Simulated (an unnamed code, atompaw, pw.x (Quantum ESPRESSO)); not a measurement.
**palladium: does the PAW (atompaw) potential hold in the solid?**

| Item | Value |
| --- | --- |
| Element | palladium |
| Generator | atompaw 4.2.0.5 |
| Type | PAW |
| Functional | PBE |
| Relativity | scalar-relativistic |
| Frozen core | [Kr] |
| Valence charge | 10 |
| Reference configuration | 4d10 5s0 5p0 |
| Partial waves | 5s (bound, empty): rc 3.00 bohr; 5s channel at 0.15 Ry: rc 2.90 bohr; 5p (bound, empty): rc 3.00 bohr; 5p channel at 0.85 Ry: rc 3.00 bohr; 4d (bound): rc 3.00 bohr; 4d channel at 4.6 Ry: rc 3.00 bohr; 4f channel at 0.3 Ry: rc 3.00 bohr; 4f channel at 1.75 Ry: rc 3.00 bohr |
| Local potential | troulliermartins scheme with l = 4 at 0 Ry, radius 2.65 bohr |
| Core correction | smooth core density matched at 1.80 bohr |
| Augmentation charge | besselshape compensation charge, radius 2.35 bohr; PAW radius 3.00 bohr; waves and projectors: custom rrkj vanderbiltortho |

Crystal test: fcc Pd in pw.x 7.5, no spin, 14³ k-points, Fermi–Dirac smearing 0.01 Ry, cutoffs 40/400 Ry. The reference is all-electron LAPW (unnamed code) with the same functional, mesh and smearing; V0 and B0 come from Birch–Murnaghan fits to the pressures at five volumes. Errors are pseudo minus all-electron; Δ is the rms difference of the E(V) curves that follow from these fits, minima aligned, over ±6 % about the mean V0. Mesh and smearing are coarse, so the numbers serve the comparison and aren't converged zero-temperature values; the lattice is a test structure that the element need not adopt.

| V (Å³/atom) | P all-electron (GPa) | P pseudo (GPa) |
| --- | --- | --- |
| 14.653 | 9.14 | 49.09 |
| 15.038 | 3.94 | 39.62 |
| 15.424 | -0.49 | 32.11 |
| 15.810 | -4.24 | 25.38 |
| 16.195 | -7.42 | 19.57 |

All-electron: a0 = 3.948 Å (V0 = 15.38 Å³/atom), B0 = 165.5 GPa.

Pseudopotential: mean pressure error (GPa): +32.97. The pressure does not cross zero within the volumes sampled, so no fit is given. The largest radius (3.00 bohr) exceeds half the bond length (2.64 bohr), so the spheres overlap, which is one possible source of error among others. This is a poor potential for the solid.

Problem. At the middle volume, how do free energy and pressure move when the wave cutoff is lowered (ecutrho held at 400 Ry)?

Solution.

```json
{"cutoff (Ry)": "18", "shift of F (meV/atom)": "+16.3", "shift of P (GPa)": "-1.69"}
{"cutoff (Ry)": "24", "shift of F (meV/atom)": "+4.1", "shift of P (GPa)": "-0.22"}
```

The run at the middle volume (104 k-points, 11 iterations) took about 58 s on one core of a shared host (Intel(R) Xeon(R) Platinum 8488C, 96 threads, 372 GiB, load 55).
